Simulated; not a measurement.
SrTe (rocksalt), relaxed with r2SCAN. Space group Fm-3m (No. 225), cubic; conventional cell a = 6.706 Å, 37.69 Å³ an atom. Sr is surrounded by 6 Te at 3.35 Å; Te is surrounded by 6 Sr at 3.35 Å.

The axes x, y and z are those of this cell:
```
Sr Te
1.0
     0.00000    3.35276    3.35276
     3.35276    0.00000    3.35276
     3.35276    3.35276    0.00000
Sr Te
1 1
Direct
  0.00000 0.00000 0.00000
  0.50000 0.50000 0.50000
```

Unstrained: With PBE the valence top lies at Γ and the conduction bottom at X, 1.769 eV higher; the smallest vertical gap, at X, is 2.491 eV. With r2SCAN the valence top lies at Γ and the conduction bottom at X, 2.170 eV higher; the smallest vertical gap, at X, is 2.908 eV. HSE06 gives an indirect gap of 2.492 eV, from Γ to X; the least direct gap is 3.295 eV at X. Meshes: PBE 6×6×6, r2SCAN 6×6×6, HSE06 4×4×4. Strains are changes of length per length, and xy shears are angles. After each strain the atoms were relaxed again with r2SCAN within the symmetry that the strain leaves, so tilts or polar shifts that break it weren't tested; points keep the names that they have in the unstrained zone. Calculated for a static, non-magnetic cell.

Problem. Apply xy shear, engineering strain (angle) +1.53 %. How far does the gap move, against the unstrained cell?

Solution. PBE: the gap goes from 1.769 to 1.731 eV (-0.038 eV); with r2SCAN the top three valence levels at Γ, degenerate before, become 1+1+1 from the top over 75 meV. r2SCAN: the gap goes from 2.170 to 2.131 eV (-0.039 eV). HSE06: the gap goes from 2.492 to 2.452 eV (-0.040 eV). The r2SCAN energy rises by 0.4 meV an atom.

Problem. Apply isotropic +5.79 % on every length. How far does the gap move, against the unstrained cell?

Solution. PBE: the gap goes from 1.769 to 2.100 eV (+0.331 eV). r2SCAN: the gap goes from 2.170 to 2.499 eV (+0.329 eV). HSE06: the gap goes from 2.492 to 2.836 eV (+0.344 eV). The r2SCAN energy rises by 103.2 meV an atom.

Problem. Apply epitaxial +5.09 % in the xy plane, free normal strain -1.37 %. How far does the gap move, against the unstrained cell?

Solution. PBE: the gap goes from 1.769 to 1.930 eV (+0.161 eV); with r2SCAN the top three valence levels at Γ, degenerate before, become 1+2 from the top over 22 meV. r2SCAN: the gap goes from 2.170 to 2.321 eV (+0.151 eV). HSE06: the gap goes from 2.492 to 2.668 eV (+0.176 eV). The r2SCAN energy rises by 45.2 meV an atom.

No spin-orbit coupling is included; it can move band edges with weight on the heavy atoms by tenths of an eV.

The meshes of the hybrids are coarse, so their gaps aren't converged to the digits shown.

The splittings at Γ are without spin-orbit coupling, which regroups them where it is of like size or larger.

Wall time of the runs with 2 atoms in the input: PBE single point (4 runs), 1.1 to 3.1 s each; r2SCAN single point (4 runs), 2.9 to 6.6 s each; HSE06 single point (4 runs), 28 to 57 s each. They ran on 2 to 4 threads of Arm Neoverse V1 (where recorded). Launch command of the longest: `dft run input.yaml --threads 4 --pin off --max-ram 3686MiB --backend cpu --events-out ev --progress --plain --runs-dir out`. Each time covers all that its run computed. Some hosts were shared, so the times are rough. The program was a development build.
